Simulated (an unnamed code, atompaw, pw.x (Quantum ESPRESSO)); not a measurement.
## Ta: does the PAW (atompaw) potential hold in the solid?

```json
{
 "Element": "tantalum",
 "Generator": "atompaw 4.2.0.5",
 "Type": "PAW",
 "Functional": "LDA (PW92)",
 "Relativity": "scalar-relativistic",
 "Frozen core": "[Kr] 4d10 4f14",
 "Valence charge": "13",
 "Reference configuration": "5s2 5p6 5d3 6s1.75 6p0.25",
 "Partial waves": "5s (bound): rc 1.80 bohr; 6s (bound): rc 1.65 bohr; 5p (bound): rc 1.65 bohr; 6p (bound): rc 1.95 bohr; 5d (bound): rc 2.85 bohr; 5d channel at 1.3 Ry: rc 2.85 bohr",
 "Local potential": "bessel scheme, radius 2.60 bohr",
 "Core correction": "smooth core density matched at 1.90 bohr",
 "Augmentation charge": "sinc compensation charge, radius 2.85 bohr; PAW radius 2.85 bohr; waves and projectors: custom polynom2 7 10 vanderbiltortho"
}
```

Atomic tests: cutoffs needed: 25 Ry and 70 Ry (the cutoffs (Ry, on a coarse ladder) from which the occupation-weighted sum of valence levels, in a spherical-Bessel basis at the reference potential, stays within 10 and 1 mRy of its value at 400 Ry); ghost test: no extra level below or beside the all-electron valence levels (s, p, d, f tested) (spherical-Bessel basis up to 400 Ry, 20 bohr box); lowest eigenvalue of the overlap operator: 0.53 (s channel).

Crystal test: fcc Ta in pw.x 7.5, no spin, 14³ k-points, Fermi–Dirac smearing 0.01 Ry, cutoffs 85/850 Ry. The reference is all-electron LAPW (unnamed code) with the same functional, mesh and smearing; V0 and B0 come from Birch–Murnaghan fits to the pressures at five volumes. Errors are pseudo minus all-electron; Δ is the rms difference of the E(V) curves that follow from these fits, minima aligned, over ±6 % about the mean V0. Mesh and smearing are coarse, so the numbers serve the comparison and aren't converged zero-temperature values; the lattice is a test structure that the element need not adopt.

```csv
V (Å³/atom),P all-electron (GPa),P pseudo (GPa)
16.944,10.56,16.00
17.390,4.48,9.29
17.836,-0.93,3.35
18.282,-5.75,-1.91
18.728,-10.03,-6.59
```

All-electron: a0 = 4.141 Å (V0 = 17.76 Å³/atom), B0 = 207.3 GPa.

Pseudopotential: mean pressure error (GPa): +4.36; a0 (Å): 4.169; a0 error (%): +0.67; B0 error (%): +1.6; Δ (meV/atom): 16.5. This is a poor potential for the solid.

Problem. At the middle volume, how do free energy and pressure move when the wave cutoff is lowered (ecutrho held at 850 Ry)?

Solution.

```tsv
cutoff (Ry)	shift of F (meV/atom)	shift of P (GPa)
38	+20.1	-0.21
51	+10.0	-0.28
68	+3.2	-0.01
```

The run at the middle volume (104 k-points, 8 iterations) took about 34 s on one core of a shared host (Intel(R) Xeon(R) Platinum 8488C, 96 threads, 744 GiB, load 55).
